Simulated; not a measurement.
## Rh₃Au: from a trial structure to a relaxed crystal

Method: DFT PBE, scalar-relativistic, plane waves, PAW. Cutoff 420 eV, Γ-centred k mesh, Gaussian smearing, no spin polarisation in the final step.

The start puts Rh₃Au on the Na3As structure type (P6_3/mmc, No. 194), with Au in place of As, Rh in place of Na, at a guessed volume.

```xyz
8
Lattice="4.4320 0.0000 0.0000 -2.2160 3.8382 0.0000 0.0000 0.0000 7.7429" Properties=species:S:1:pos:R:3 pbc="T T T"
Rh    0.0000    0.0000    1.9357
Rh    0.0000    0.0000    5.8071
Rh    0.0000    2.5588    4.5164
Rh    2.2160    1.2794    0.6450
Rh    0.0000    2.5588    7.0979
Rh    2.2160    1.2794    3.2264
Au    0.0000    2.5588    1.9357
Au    2.2160    1.2794    5.8071
```

Cell and atoms relax at zero pressure; the relaxation can't lower the symmetry of the start. After a coarse first stage the cell is made exact in the group found at 0.06 Å.

The zero of energy is the elements' standard structures at the same level; no fitted shifts are applied.

**Question.** Which crystal results?

**Answer.** It keeps P6_3/mmc (No. 194). The result has the Na3As structure. Conventional cell: a = 4.391 Å, c = 7.932 Å. Rh on Wyckoff site b (2 atoms of the primitive cell) is coordinated by 3 Au at 2.54 Å and 6 Rh at 2.84 Å; Rh on Wyckoff site f (4 atoms of the primitive cell) is coordinated by 1 Rh at 2.55 Å, 4 Au at 2.69–2.84 Å and 6 Rh at 2.84–2.90 Å; Au is coordinated by 3 Rh at 2.54 Å and 8 Rh at 2.69–2.84 Å.

Space group P6_3/mmc (No. 194). a = 4.391 Å, b = 4.391 Å, c = 7.932 Å, α = 90.00°, β = 90.00°, γ = 120.00°
| atom | site | symmetry | x | y | z |
| --- | --- | --- | --- | --- | --- |
| Rh | 2b | -6m2 | 0.0000 | 0.0000 | 0.2500 |
| Rh | 4f | 3m. | 0.3333 | 0.6667 | 0.5894 |
| Au | 2c | -6m2 | 0.3333 | 0.6667 | 0.2500 |

**Question.** What are its volume, energy, density and gap?

**Answer.** The volume per atom is 16.56 Å³. The density is 12.68 g/cm³ and the energy over the elements is 0.63 eV/atom. The gap on the 12×12×6 mesh is 0 eV (a metal).

The final run used a 12×12×6 mesh on its 8-atom cell and 0.10 eV smearing. The k mesh leaves about 4 meV/atom of noise in metals. Spin–orbit coupling is left out. Symmetry constrained the relaxation, so the result can be a saddle point.

Cost: 3 runs of about 6.7 core-minutes in all, on Arm Neoverse V1 (shared hosts).